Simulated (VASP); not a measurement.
Crystal: CeN.

```xyz
2
Lattice="0.0000 2.5055 2.5055 2.5055 0.0000 2.5055 2.5055 2.5055 0.0000" Properties=species:S:1:pos:R:3 pbc="T T T"
Ce    2.5055    2.5055    2.5055
N     0.0000    0.0000    0.0000
```

The cell was built by a generator and isn't the measured one.

```yaml
Program: VASP 6.6.1
Task: relaxation of cell and atoms
Functional: LDA
Potentials_or_basis: VASP PAW LDA potentials, release 64 (Ce, N)
Cutoff: 600 eV
k_mesh: 7 × 7 × 7
Occupations: fermi-dirac, width 0.05 eV
Spin: collinear spin, ferromagnetic start
Starting_moments: "[1.0, 0.0] μB"
Hubbard_terms: Ce f U = 2 eV
```

At the start: pressure -3.9 GPa; volume 15.73 Å³/atom.

Q: How do energy, volume and symmetry change on relaxing?

A: Over 3 steps the energy falls by 4.3 meV/atom and the volume is 15.38 Å³/atom (-2.2 %); space group Fm-3m (No. 225, to 0.05 Å); moment 0.00 μB per cell.

The path:
```csv
step,energy change (eV),largest force (eV/Å),pressure (GPa),volume (Å³)
1,0.0000,0.0000,-3.88,31.46
2,0.0107,0.0000,6.39,29.75
3,-0.0087,0.0000,-0.04,30.76
```

Final structure:
```
Ce N
1.0
     0.00000    2.48684    2.48684
     2.48684    0.00000    2.48684
     2.48684    2.48684    0.00000
Ce N
1 1
Direct
  0.50000 0.50000 0.50000
  0.00000 0.00000 0.00000
```

Caveat: the magnetic or orbital state may not be the lowest.

Time and hardware: the LDA+U cell relaxation behind this (2 atoms in its input) took 56 s (wall time) on one MPI rank of Intel Xeon 6975P-C (Granite Rapids). The command was `mpirun -np 1 vasp_std > vasp.out`. The host was shared with other jobs.
